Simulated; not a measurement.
# Sr3Cl: from a trial structure to a relaxed crystal

Theory: DFT PBE, scalar-relativistic, plane waves, PAW. Cutoff 420 eV, Γ-centred k mesh, Gaussian smearing, no spin polarisation in the final step.

A relaxed cell is given with its space group left out.

```xyz
4
Lattice="6.1704 0.0000 0.0000 0.0000 6.1704 0.0000 0.0000 0.0000 6.1704" Properties=species:S:1:pos:R:3 pbc="T T T"
Sr    3.0852    0.0000    0.0000
Sr    0.0000    3.0852    0.0000
Sr    0.0000    0.0000    3.0852
Cl    0.0000    0.0000    0.0000
```

Formation energies are uncorrected and refer to the elements' standard structures at the same level (Cl₂ as a molecule).

(1) What space group does it have?

(2) What is its formation energy per atom?

(3) Is it a metal?

## Answers

(1) Pm-3m (No. 221). Conventional cell: a = 6.170 Å. Sr has 2 Cl at 3.09 Å; around Cl lie 6 Sr at 3.09 Å.

(2) -0.37 eV/atom.

(3) Yes, bands cross the Fermi level on the 8×8×8 mesh.

The final run used a 8×8×8 mesh on its 4-atom cell and 0.10 eV smearing. The k mesh leaves about 4 meV/atom of noise in metals. The cell came from a trial start, so Sr3Cl may not exist in this structure.

Cost: 3 runs of about 1 core-minutes in all, on Arm Neoverse V2 (shared hosts).